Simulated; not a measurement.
## How much do the gradients of Al2CoO4 depend on the method?

Cell: a computed structure from the Materials Project (it need not be an observed phase) whose atoms were relaxed with PBE, the cell held.

```
Al Co O
1.0
     0.00000    4.04020    4.04020
     4.04020    0.00000    4.04020
     4.04020    4.04020    0.00000
Al Co O
4 2 8
Cartesian
  3.0302 1.0101 3.0302
  1.0101 3.0302 3.0302
  3.0302 3.0302 1.0101
  1.0101 1.0101 1.0101
  4.0402 4.0402 4.0402
  6.0603 6.0603 6.0603
  4.9370 7.1836 4.9370
  2.9169 2.9169 2.9169
  4.9370 4.9370 7.1836
  7.1836 4.9370 4.9370
  2.9169 5.1635 5.1635
  5.1635 5.1635 2.9169
  7.1836 7.1836 7.1836
  5.1635 2.9169 5.1635
```

Sites (sets of like atoms) are named by element and the number of their first atom in this list.

First run. The numbers come from a DFT calculation (PBE, plane waves and PAW, scalar-relativistic, collinear spin, 420 eV cutoff, Γ-centred 7×7×7 k-points, Fermi–Dirac smearing 0.02 eV). Start moments as typed (μB): 0 0 0 0 3 -3 0 0 0 0 0 0 0 0 by atom.

| site | atom | V_zz (10²¹ V/m²) | η | m (μB) |
| --- | --- | --- | --- | --- |
| Al | 1 | -0.94 | 0.00 | 0.00 |
| Co | 5 | 0.00 | – | 2.32 |
| O | 7 | 1.74 | 0.00 | -0.07 |

Second run. The same atoms and settings, except that a Hubbard term is added (U = 3.4 eV on Co d).

(1) What does the second run give?

## Answers

(1) 

```json
{"site": "Al", "atom": "1", "V_zz": "-0.92", "η": "0.00", "change of V_zz": "+0.02", "m (μB)": "0.00"}
{"site": "Co", "atom": "5", "V_zz": "0.00", "η": "–", "change of V_zz": "0.00", "m (μB)": "2.43"}
{"site": "O", "atom": "7", "V_zz": "1.22", "η": "0.00", "change of V_zz": "-0.52", "m (μB)": "-0.05"}
```

The largest change of V_zz is on O, from 1.74 to 1.22. In per cent, |V_zz| changes by -2 on Al, -30 on O (all sites that start above 0.5).

The magnetic order is the one that the run reached from its start moments, not necessarily the measured one.
For the first run: At this cell the PBE pressure is 7 GPa, so with PBE the cell would grow if it were relaxed. The entry's cell may itself be off.
For the second run: At this cell the PBE+U pressure is 8 GPa, so with PBE+U the cell would grow if it were relaxed. The entry's cell may itself be off.

Of two timed runs behind this (inputs of 14 atoms), the shorter needed 13 s of wall time and the longer 23 s, on 4 threads of Intel Xeon Platinum 8375C (Ice Lake). Launch command: `dft run input.yaml --threads 4 --pin off --max-ram 10240MiB --backend cpu --events-out ev --progress --plain --runs-dir out`. The hosts were shared, so the times are rough. The program was a development build.
